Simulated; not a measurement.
# O started on a Ca site in rocksalt CaO, 64 atoms, charge −1

All numbers come from an electronic-structure code (PAW, plane waves, no spin–orbit coupling) at the single k point (¼, ¼, ¼) without its symmetry partners. The atoms were relaxed with PBEsol in a fixed cell; other functionals are single points on those atoms unless said otherwise. The valence top and gap of the host come from its small cell on a dense mesh, with the band extrema sought between the mesh points, lined up by the mean potential, PBEsol gap 3.54 eV, HSE06 gap 5.31 eV. The charge correction uses an assumed dielectric constant of 11.9.

Cell: a = 9.535 Å, b = 9.535 Å, c = 9.535 Å, α = 90.00°, β = 90.00°, γ = 90.00°.

Nearest atoms after relaxation, from the placed atom (for vacancies from the middle of the vacant sites): O at 1.42 Å, Ca at 2.38 Å, Ca at 2.38 Å, O at 2.62 Å, O at 2.62 Å, Ca at 2.95 Å, Ca at 2.95 Å, Ca at 3.12 Å.

Chemical potentials μ are those of reference phases of the elements at zero temperature by the same functional (the usual solids, diamond for C, grey Sn, and the molecules H2, N2, O2, F2, Cl2, Br2 and S8).

```tsv
functional	E(defect) − E(host) − Σ nμ + q·E_VBM (eV)	monopole (eV)	alignment (eV)	formation energy at E_F = VBM (eV)	moment (μB)	wall time, shared host
PBEsol	8.55	0.18	0.14	8.87	1.0	11 s on NVIDIA GB200 (relaxation)
```

Question: Estimate the formation energy and moment that HSE06 gives on these atoms.

Answer: 10.53 eV at E_F = VBM (10.21 eV before the monopole term 0.18 eV and the alignment 0.14 eV), moment 1.0 μB.

Question: How does the monopole term follow by hand for this cubic cell?

Answer: q²·α·e²/(4πε₀)/(2εL) with the Madelung constant α = 2.837 and e²/4πε₀ = 14.40 eV·Å: 1 × 2.837 × 14.40 / (2 × 11.9 × 9.535) = 0.18 eV.

HSE06 one-electron levels near the gap (the ten most localised at most), from the host's valence top, not corrected for the charge's images:

| level (eV) | spin | filling | atoms sharing it | element of the atom with most weight |
| --- | --- | --- | --- | --- |
| -0.27 | down | 1.00 | 26.2 | spread |
| -0.20 | up | 1.00 | 9.6 | O |
| -0.06 | up | 1.00 | 6.3 | O |
| 0.03 | down | 1.00 | 7.1 | O |
| 0.18 | down | 1.00 | 6.7 | O |
| 1.55 | down | 0.00 | 4.2 | O |

All elements are taken at their own reference at once; growth conditions shift these energies, within the limits that competing phases set.

One k point and a cell of this size can leave errors of several tenths of an eV in such numbers.
